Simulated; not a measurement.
The cell is an ordered 8-atom cell of AlB3As4 on the zincblende lattice (I-42m); cell and atoms were relaxed with r2SCAN. The symmetry is I-42m (No. 121, tetragonal); a = 5.035 Å, c = 10.006 Å in the conventional setting, 15.86 Å³ an atom. B has 4 As at 2.14 Å; As has 3 B at 2.09–2.14 Å and 1 Al at 2.36 Å; B has 4 As at 2.09 Å; Al has 4 As at 2.36 Å.

```yaml
crystal:
  lattice:
    - [-2.51774, 2.51774, 5.00296]
    - [2.51774, -2.51774, 5.00296]
    - [2.51774, 2.51774, -5.00296]
  atoms:
    - { symbol: B, position: [0.75000, 0.25000, 0.50000] }
    - { symbol: As, position: [0.14083, 0.59284, 0.00000] }
    - { symbol: B, position: [0.50000, 0.50000, 0.00000] }
    - { symbol: As, position: [0.85917, 0.85917, 0.45200] }
    - { symbol: B, position: [0.25000, 0.75000, 0.50000] }
    - { symbol: As, position: [0.59284, 0.14083, 0.00000] }
    - { symbol: Al, position: [0.00000, 0.00000, 0.00000] }
    - { symbol: As, position: [0.40716, 0.40716, 0.54800] }
```

4 runs of a plane-wave code on this cell differ in the functional (and in the settings that go with it). Levels are in eV from each run's valence top; v1 is the last filled band, c1 the first empty one.

Run A, mean stress +1.9 GPa (compression positive):
```tsv
point	v2	v1	c1	c2
Γ	0.00	0.00	0.90	1.11
X	-1.06	-1.01	1.49	2.47
P	-1.11	-1.11	2.31	2.31
N	-1.84	-1.61	2.82	2.99
M	-1.74	-1.74	1.28	1.28
S	-1.57	-1.37	1.30	2.72
```

Run B, mean stress 0.0 GPa (compression positive):
```tsv
point	v2	v1	c1	c2
Γ	0.00	0.00	1.16	1.31
X	-1.14	-1.10	1.75	2.83
P	-1.19	-1.19	2.59	2.59
N	-1.91	-1.70	3.12	3.28
M	-1.84	-1.84	1.57	1.57
S	-1.65	-1.46	1.54	3.02
```

Run C, mean stress -0.9 GPa (compression positive):
```tsv
point	v2	v1	c1	c2
Γ	0.00	0.00	2.21	2.42
X	-1.21	-1.15	2.93	3.94
P	-1.26	-1.26	3.81	3.81
N	-2.00	-1.78	4.31	4.42
M	-1.93	-1.93	2.60	2.60
S	-1.72	-1.52	2.61	4.18
```

Run D, mean stress -0.8 GPa (compression positive):
```tsv
point	v2	v1	c1	c2
Γ	0.00	0.00	1.55	1.76
X	-1.18	-1.12	2.27	3.28
P	-1.23	-1.23	3.14	3.14
N	-1.97	-1.75	3.63	3.74
M	-1.90	-1.90	1.94	1.94
S	-1.69	-1.49	1.95	3.50
```

Task: Match the runs to PBE, r2SCAN, HSE06, PBE0.

Result: A is PBE, B is r2SCAN, C is PBE0, D is HSE06. In order of the gap: PBE 0.87, r2SCAN 1.10, HSE06 1.50, PBE0 2.16 eV. The stress vanishes for r2SCAN, which relaxed the cell.

No spin polarisation and no zero-point or thermal motion; the cell was built from a prototype and may be hypothetical.

The runs are scalar-relativistic, without spin-orbit coupling.

The stress of a hybrid is loosely converged in these runs.

The meshes of the hybrids are coarse, so their gaps aren't converged to the digits shown.

Wall-clock times with 8 atoms in the input: PBE band structure, 14 s; r2SCAN single point, 17 s; r2SCAN relaxation, 28 s; PBE relaxation, 34 s; HSE06 single point, 1.9 min; PBE0 single point, 2 min. They ran on 4 threads of Arm Neoverse V2. Launch command: `dft run input.yaml --threads 4 --pin off --max-ram 6451MiB --backend cpu --events-out ev --progress --plain --runs-dir out`. This isn't a like-for-like benchmark. The hosts were shared with other jobs. The program was a development build.
